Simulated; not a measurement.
One element of this relaxed crystal is hidden as X:

```
cell (Å)
  3.305 0.000 0.000
  0.000 3.305 0.000
  0.000 0.000 3.305
  X 0.5000 0.5000 0.5000
  Au 0.0000 0.0000 0.0000
```

All-electron LAPW under PBE, scalar-relativistic and without spin polarisation, finds it within 0.02 GPa of zero pressure, with a formation energy of -0.61 eV/atom from the elements, no gap. The structure needn't be the ground state.

**Question.** Which element is X?

**Answer.** Mg, which makes the crystal MgAu. Other candidates weren't computed, and some may come near.

Cost: of two timed runs behind this, the shorter took 3.2 s of wall time and the longer 16 s, on one thread of Intel Xeon 6975P-C (Granite Rapids). Shared hosts; development build.
